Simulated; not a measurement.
An input:

```yaml
crystal:
  lattice:
    - [4.8082522159, 0.0, 0.0]
    - [-2.4041261079, 4.1640685668, 0.0]
    - [0.0, 0.0, 2.8034872199]
  atoms:
    - { symbol: As, position: [1.0, 1.0, 0.0] }
    - { symbol: As, position: [0.3333333333, 0.6666666667, 0.5] }
    - { symbol: As, position: [0.6666666667, 0.3333333333, 0.5] }
hamiltonian:
  xc: revpbe
  pseudopotentials:
    kind: paw
    paw:
      As: "pseudopotentials/As.paw"
basis:
  ecutwfc: 420
  fft_grid_basis: typed
kpoints:
  mp_grid: { grid: [9, 9, 12], shift: [0, 0, 0] }
magnetization:
  spin_polarized: false
scf:
  occupations: { method: fermi_dirac, width: 0.1 }
  lower_state_search: "off"
output:
  stress: true
```

Terminal output

```
Engine: dft, aarch64-unknown-linux-gnu
Pseudopotentials: kind: paw
Pseudopotential: As, paw, valence charge 15, recommended cutoff 420 eV (normal) 
Functional definition: revPBE
  parameter kappa = 1.245
  parameter beta = 0.06672455060314922
  exchange = pbe_x(kappa = kappa, mu = beta*pi^2/3)
  correlation = pbe_c(beta = beta)
Crystal: 3 atoms, lattice volume = 56.131 Å³
Basis set: ecut = 420 eV, 1125 PW (Γ)
Bands: 27, of which v1, the nominal top of the filled ones, is band 23 counted from 1 (22 counted from 0)
Symmetry: 24 space group operations
Space group: P6/mmm (ITA 191), of the structure as read, at distance tolerance 3.8e-5 Å
k-points: 84 of 972
Non-local potential: As, projectors of the file, l = 0: 2, l = 1: 2, l = 2: 3, l = 3: 1
PAW form: soft (Blöchl's): semilocal exchange-correlation on the pseudo side does not see the compensation charge
PAW frozen core: As, regenerated for the run's functional, and the local potential with it (the file was generated under x = pbe(κ = 0.804, μ = 0.2195149727645171), c = pbe(β = 0.06672455060314922))
PAW one-centre angular grid: As, 590 points (default); XC on 64 Gauss nodes
Initial density: superposition of atomic densities (neutral atoms: chi_scale 0, normalization atom), corrected by the library's trained network
Initial wavefunctions: pseudopotential atomic-orbital guess
Functional: x = revpbe(κ = 1.245, μ = 0.2195149727645171), c = pbe(β = 0.06672455060314922)
SCF iter   1: F=—  HF=-14579.481905 eV  |F-HF|=—  |Δ(HF+E_count)|=         —  Δρ=2.45e-3  dr2=3.45e-3  ethr=1.77e-3  ⟨swp⟩=5.8  Hψ=19363  notcnv=0  defer=13
automatic band count: the SCF goes on with 31 bands, as 27 were too few: the levels above may hold too much charge
SCF iter   2: F=—  HF=-14579.481585 eV  |F-HF|=—  |Δ(HF+E_count)|=   3.19e-4  Δρ=1.44e-3  dr2=1.06e-3  ethr=7.67e-6  ⟨swp⟩=2.4  Hψ=4109  notcnv=0  defer=10
SCF iter   3: F=—  HF=-14579.481767 eV  |F-HF|=—  |Δ(HF+E_count)|=   1.82e-4  Δρ=4.89e-4  dr2=1.21e-4  ethr=2.36e-6  ⟨swp⟩=2.2  Hψ=3479  notcnv=0  defer=10
SCF iter   4: F=—  HF=-14579.481772 eV  |F-HF|=—  |Δ(HF+E_count)|=   4.58e-6  Δρ=1.33e-4  dr2=8.53e-6  ethr=2.68e-7  ⟨swp⟩=2.0  Hψ=3521  notcnv=0  defer=10
SCF iter   5: F=—  HF=-14579.481771 eV  |F-HF|=—  |Δ(HF+E_count)|=   1.09e-6  Δρ=2.28e-5  dr2=3.94e-7  ethr=1.90e-8  ⟨swp⟩=2.6  Hψ=3921  notcnv=0  defer=10
SCF iter   6: F=-14579.481771 eV  HF=-14579.481771 eV  |F-HF|=5.02e-8  |Δ(HF+E_count)|=   4.12e-8  Δρ=6.49e-6  dr2=2.54e-8  ethr=2.22e-10  ⟨swp⟩=4.0  Hψ=8646  notcnv=0
SCF 1 converged in 6 iterations: F = -14579.481771 eV  dr2 = 2.54e-8
SCF converged after 6 iterations
Free energy (F): -14579.481771 eV
Harris-Foulkes:  -14579.481771 eV  (|F-HF|=5.02e-8)
Internal energy: -14579.433583 eV  (E = F + TS)
E sigma→0 (E₀):  -14579.457677 eV
Entropy (-TS):   -0.048188 eV (-16.063 meV/atom)
Fermi energy:    12.857283 eV
--- Per-component energies (eV) ---
  E_band       = -601.427865
  E_kinetic    = 306.426377
  E_local      = -4317.307167  (includes V_loc(G=0)·N_el)
  E_nonlocal   = -2016.083489
  E_hartree    = 2479.110582
  E_xc         = -238.104815
  E_vxc        = -237.937511  (∫ρ·V_xc dr)
  E_paw        = -5514.015628  (= ΣΔE_a)
  E_vpaw       = 705.256332  (= ΣTr[D̂ρ^β])
  E_aug_tail   = 0.000020  (compensation charges beyond the density's cutoff)
  E_ewald      = -5278.954521
  E_core_change = -0.504944  (= ΣΔE_core)
  E_smearing   = -0.048188  (= −TS)
  E_closure    = -0.000000  (closes the sum)
  Σ components = -14579.481771   (vs F -14579.481771, Δ=0.00e0)
--- Stress (GPa, compression-positive) ---
        2.967484      -0.000000       0.000000
       -0.000000       2.967484       0.000000
        0.000000       0.000000       4.896199
  P = ⅓ Tr σ = 3.6104 GPa (36.104 kbar)
```

Run time: the revPBE equation of state behind this (3 atoms in its input) took 4.7 s of wall time on 2 threads (processor not recorded). The program was a development build.
